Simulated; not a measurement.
# Understanding ReO3-type WO3 from first principles

Level of theory: DFT, PBE, scalar-relativistic, no spin polarisation; plane waves to 420 eV with PAW datasets, Γ-centred 8×8×8 mesh, 0.05 eV Gaussian smearing; PAW files: the program's generated set soft_2.

This is a trial structure; measured cells of the compound in the Crystallography Open Database are in space groups P4/nmm, P4/ncc, P6/mmm. The ideal cubic cell shuts out tilts of the octahedra, which such structures often take.

The relaxed structure (symmetry read at 0.01 Å). The structure is cubic, space group Pm-3m (No. 221). Conventional cell: a = 3.826 Å, b = 3.826 Å, c = 3.826 Å, α = 90.00°, β = 90.00°, γ = 90.00°. Around W (site symmetry m-3m) lie 6 O at 1.91 Å. Around O (site symmetry 4/mmm) lie 2 W at 1.91 Å. (Shells end 15 % past the nearest neighbour.)

Q: Should it be a metal or an insulator?

A: Formal charges W⁶⁺, O²⁻ balance and leave closed shells on every ion, so a band insulator is expected, and the gap is 0.63 eV.

Q: What kind of gap is it?

A: It is indirect: 0.63 eV, against 1.65 eV for the smallest direct gap. Within 0.6 eV of the edges the projected states are 100 % O 2p at the top of the valence band and 87 % W 5d at the bottom of the conduction band. The lowest excitation takes an electron from O back to W, as in polar semiconductors.

Q: What fixes the bond lengths?

A: Shannon's ionic radii give a check on the bond lengths: W⁶⁺ with 6 neighbours 0.60 Å + O²⁻ 1.35 Å = 1.95 Å against a computed mean of 1.91 Å. Sums and bonds agree within 3 %, so ion sizes set the bond lengths.

Q: How ionic is it?

A: Bader charges against formal ones: W +3.10 (+6), O −1.03 (−2). The cations give up 52 % of the formal charge; Bader charges stay under formal ones because the anions' density reaches into the cations' basins, the more so the higher the formal charge and the softer the anion.

Q: How stiff is it, in energy terms?

A: B0·V0 = 233.0 GPa × 14.00 Å³ = 20.37 eV/atom sets the scale: near the minimum ΔE ≈ ½ B0 V0 x², with x = V/V0 − 1, and a pressure of 2.3 GPa squeezes the volume by about 1 %. At the ends of the curve: x = −5.5 % predicts 30.8 meV/atom and the run gives 34.2; x = +10.0 % predicts 101.9 meV/atom and the run gives 85.3. The lopsidedness is anharmonic: atoms resist being pushed together more than being pulled apart.

Q: Which Debye temperature follows from the elastic moduli?

A: K = 233 GPa and G = 127 GPa (Hill). With a density of 6.873 g/cm³ (mean mass 58.0 u, 14.00 Å³/atom), K = 233.0 and G = 127.1 GPa from the unrounded constants, v_l = √((K + 4G/3)/ρ) = 7650 m/s and v_t = √(G/ρ) = 4300 m/s. The mean [(1/v_l³ + 2/v_t³)/3]^(−1/3) is 4790 m/s, and θ_D = (ħ/k_B)(6π²/V)^(1/3) v_m ≈ 590 K, with V the volume an atom.

All results together:

```
Volume                                                : 14.00 Å³/atom
Band gap                                              : 0.63 eV
Smallest direct gap                                   : 1.65 eV
Bader charges                                         : W 3.10; O -1.03 e
Formation energy from the elements (0 K, uncorrected) : -2.14 eV/atom
Bulk modulus (Birch–Murnaghan)                        : 233 GPa
Pressure derivative B0′                               : 4.6
Shear modulus (Hill)                                  : 127 GPa
Young's modulus                                       : 323 GPa
Poisson's ratio                                       : 0.27
Elastically stable                                    : yes
```

Semilocal functionals underestimate band gaps, commonly by a third or more. Spin–orbit coupling, which matters for such heavy elements, is left out. A displaced or strained copy of the relaxed cell lay 10.3 meV/atom lower, so the structure isn't a true minimum at this level.

Wall-clock times with 4 atoms in the input, where recorded: PBE single point (9 runs), 0.98 to 21 s each; PBE elastic-constant run, 13 s. They ran on 2 threads of Arm Neoverse V2. Launch command: `dft run input.yaml --threads 2 --pin off --max-ram 2662MiB --backend cpu --events-out ev --progress --plain --runs-dir out`. The times give a sense of scale, and aren't a controlled comparison. The hosts were shared with other jobs. The program was a development build.
